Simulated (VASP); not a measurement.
VASP 6.6.1 run: MgSe

INCAR

```
NELM = 69
IBRION = -1
LWAVE = .FALSE.
NSW = 0
LREAL = .FALSE.
ISMEAR = -1
EDIFF = 1E-7
SIGMA = 0.02
ENCUT = 520
ISIF = 2
PREC = Accurate
LCHARG = .FALSE.
LASPH = .TRUE.
ALGO = Damped
GGA = PE
NBANDS = 11
TIME = 0.5
```

KPOINTS

```
KPOINTS created by Atomic Simulation Environment
0
Gamma
10 10 10
0 0 0
```

POSCAR

```
Mg Se
 1.0000000000000000
     0.0000000000000000    2.8843352416000001    2.8843352416000001
     2.8843352416000001    0.0000000000000000    2.8843352416000001
     2.8843352416000001    2.8843352416000001    0.0000000000000000
 Mg  Se
   1   1
Cartesian
  0.0000000000000000  0.0000000000000000  0.0000000000000000
  1.4421676208000000  1.4421676208000000  1.4421676208000000
```

The recommended PBE PAW datasets give the neutral cell 8 valence electrons.

Command

```
mpirun -np 1 vasp_std
```

Q: Predict the outcome of this run.

A: It converged. Results: gap between bands v and c on the k mesh 3.05 eV; least direct gap on the k mesh 3.05 eV; pressure 6.6 GPa. Band v is the last that the valence electrons fill when counted band by band, and c is the next.

OSZICAR

```
N       E                     dE             d eps       ncg     rms           ort
DAV:   1     0.460080944735E+02    0.46008E+02   -0.33599E+03   517   0.647E+02
DAV:   2     0.261606393219E+01   -0.43392E+02   -0.40939E+02   517   0.128E+02
DAV:   3    -0.591278340574E+01   -0.85288E+01   -0.81668E+01   517   0.635E+01
DAV:   4    -0.742630239380E+01   -0.15135E+01   -0.14813E+01   517   0.274E+01
DAV:   5    -0.769133362732E+01   -0.26503E+00   -0.26052E+00   517   0.109E+01
SDA:   6    -0.710602980144E+01    0.58530E+00   -0.42096E+00   517   0.842E+00   0.000E+00
DMP:   7    -0.736200374002E+01   -0.25597E+00   -0.72202E-01   517   0.838E-01   0.182E+00
DMP:   8    -0.738962630939E+01   -0.27623E-01   -0.22883E-01   517   0.574E-01  -0.348E-01
DMP:   9    -0.740407670703E+01   -0.14450E-01   -0.11929E-01   517   0.200E-01   0.114E-01
DMP:  10    -0.741022735902E+01   -0.61507E-02   -0.20108E-02   517   0.385E-02   0.500E-03
DMP:  11    -0.741112078156E+01   -0.89342E-03   -0.10521E-02   517   0.227E-02  -0.491E-03
DMP:  12    -0.741172652227E+01   -0.60574E-03   -0.31517E-03   517   0.525E-03   0.317E-03
DMP:  13    -0.741186458900E+01   -0.13807E-03   -0.74409E-04   517   0.175E-03  -0.772E-04
DMP:  14    -0.741190556492E+01   -0.40976E-04   -0.47366E-04   517   0.899E-04   0.146E-04
DMP:  15    -0.741193473071E+01   -0.29166E-04   -0.13490E-04   517   0.201E-04   0.206E-04
DMP:  16    -0.741194178486E+01   -0.70541E-05   -0.33921E-05   517   0.667E-05   0.328E-06
DMP:  17    -0.741194373552E+01   -0.19507E-05   -0.15256E-05   517   0.279E-05   0.797E-06
DMP:  18    -0.741194456841E+01   -0.83289E-06   -0.39134E-06   517   0.657E-06   0.378E-06
DMP:  19    -0.741194473420E+01   -0.16578E-06   -0.13539E-06   517   0.278E-06  -0.222E-07
DMP:  20    -0.741194481162E+01   -0.77425E-07   -0.64245E-07   517   0.108E-06   0.603E-07
   1 F= -.74119448E+01 E0= -.74119448E+01  d E =-.332240E-12
```

Standard output (part)

```
POSCAR found type information on POSCAR MgSe
 POSCAR found :  2 types and       2 ions
 LDA part: xc-table for (Slater+PW92), standard interpolation
 POSCAR, INCAR and KPOINTS ok, starting setup
 WAVECAR not read
 entering main loop
 final diagonalization occupied
```

On sound settings PBE gives a gap of 3.05 eV on its mesh and a pressure of 6.6 GPa for the intended cell.

Timing: the VASP run behind this (2 atoms in its input) took 20 s of wall time on one MPI rank of Intel Xeon Platinum 8488C. The host was shared with other jobs.
